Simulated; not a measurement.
## Fe started on a Li site in rocksalt LiF, 64 atoms, charge −1

All numbers come from an electronic-structure code (PAW, plane waves, no spin–orbit coupling) at the single k point (¼, ¼, ¼) without its symmetry partners. The atoms were relaxed with PBEsol in a fixed cell; other functionals are single points on those atoms unless said otherwise. The valence top and gap of the host come from its small cell on a dense mesh, with the band extrema sought between the mesh points, lined up by the mean potential, PBEsol gap 9.05 eV, r²SCAN gap 10.20 eV. The charge correction uses an assumed dielectric constant of 9.0.

Cell: a = 8.015 Å, b = 8.015 Å, c = 8.015 Å, α = 90.00°, β = 90.00°, γ = 90.00°.

Nearest atoms after relaxation, from the placed atom (for vacancies from the middle of the vacant sites): F at 2.22 Å, F at 2.23 Å, F at 2.23 Å, F at 2.23 Å, F at 2.23 Å, F at 2.23 Å, Li at 2.73 Å, Li at 2.73 Å.

Chemical potentials μ are those of reference phases of the elements at zero temperature by the same functional (the usual solids, diamond for C, grey Sn, and the molecules H2, N2, O2, F2, Cl2, Br2 and S8).

| functional | E(defect) − E(host) − Σ nμ + q·E_VBM (eV) | monopole (eV) | alignment (eV) | formation energy at E_F = VBM (eV) | moment (μB) | wall time, shared host |
| --- | --- | --- | --- | --- | --- | --- |
| PBEsol | 14.82 | 0.28 | -0.23 | 14.87 | 2.0 | 62 s on NVIDIA H100 (relaxation) |
| r²SCAN | 15.26 | 0.28 | -0.23 | 15.31 | 2.0 | 21 s on NVIDIA H100 |

(1) How does the monopole term follow by hand for this cubic cell?

r²SCAN one-electron levels near the gap (the ten most localised at most), from the host's valence top, not corrected for the charge's images:

| level (eV) | spin | filling | atoms sharing it | element of the atom with most weight |
| --- | --- | --- | --- | --- |
| 6.84 | up | 1.00 | 1.2 | Fe |
| 7.18 | up | 1.00 | 1.2 | Fe |
| 7.22 | up | 1.00 | 1.2 | Fe |
| 7.54 | up | 1.00 | 1.3 | Fe |
| 7.54 | up | 1.00 | 1.3 | Fe |
| 8.56 | down | 1.00 | 1.8 | Fe |
| 8.57 | down | 1.00 | 1.4 | Fe |
| 8.62 | down | 1.00 | 2.5 | Fe |
| 9.52 | up | 0.00 | 10.9 | Fe |
| 10.05 | down | 0.00 | 3.9 | Fe |

All elements are taken at their own reference at once; growth conditions shift these energies, within the limits that competing phases set.

One k point and a cell of this size can leave errors of several tenths of an eV in such numbers.

Answers

(1) q²·α·e²/(4πε₀)/(2εL) with the Madelung constant α = 2.837 and e²/4πε₀ = 14.40 eV·Å: 1 × 2.837 × 14.40 / (2 × 9.0 × 8.015) = 0.28 eV.
